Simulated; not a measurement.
Level of theory: DFT PBE, scalar-relativistic, plane waves, PAW. All cells share a 420 eV cutoff and Γ-centred k meshes spaced at most about 0.3 Å⁻¹ (about 0.25 or finer for metals, 2π included). No spin polarisation.

These are static total energies at zero pressure.

Two forms of Ca3SiSe were relaxed alike.

A.

```
CELL_PARAMETERS angstrom
4.79741 0.00000 0.00000
0.00000 4.79741 0.00000
0.00000 0.00000 6.15612
ATOMIC_POSITIONS crystal
Ca 0.50000 0.00000 0.38288
Ca 0.00000 0.50000 0.38288
Ca 0.00000 0.00000 0.84264
Si 0.50000 0.50000 0.68090
Se 0.50000 0.50000 0.08936
```

B.

```
CELL_PARAMETERS angstrom
7.71528 0.00000 0.00000
-3.85764 6.68163 0.00000
0.00000 0.00000 12.15071
ATOMIC_POSITIONS crystal
Ca 0.34162 0.00000 0.61807
Ca 0.00000 0.34162 0.61807
Ca 0.65838 0.65838 0.61807
Ca 0.00000 0.65838 0.38193
Ca 0.34162 0.34162 0.38193
Ca 0.65838 0.00000 0.38193
Si 0.33333 0.66667 0.50000
Si 0.66667 0.33333 0.50000
Se 0.00000 0.00000 0.70058
Se 0.00000 0.00000 0.29942
```

Question: Which form is favoured at zero pressure, and by what margin per atom?

Answer: B is lower, by 63 meV/atom. A has space group P4mm (No. 99), 28.3 Å³/atom and no gap on its mesh; B has space group P-31m (No. 162), 62.6 Å³/atom and a gap of 0.47 eV. Counting Se or Si atoms around Ca (for each partner element, those within 1.25 times its shortest distance or 1.15 times the sum of covalent radii, where it is the nearest in units of that sum or under 1.3; the shortest distance is added where it is long for a bond; a slash parts the counts of unlike sites), A has Ca 4/8 from 3.5 Å and B has Ca 3. Both come from invented guesses. The lowest form computed isn't among them: it has space group P3m1 (No. 156), 28.5 Å³/atom and lies 259 meV/atom below the best shown.

Weakly bound directions are ill-defined at this level, which has no dispersion term (P-31m), and this can change margins and order among such cells. Kohn–Sham gaps at this level usually fall short of measured ones. A magnetic state wasn't ruled out in cells without spin, among them P4mm. Cells relaxed within their symmetry can be saddle points. Some structure types and database cells were kept out of the candidates from the start, so a known form may be missing.
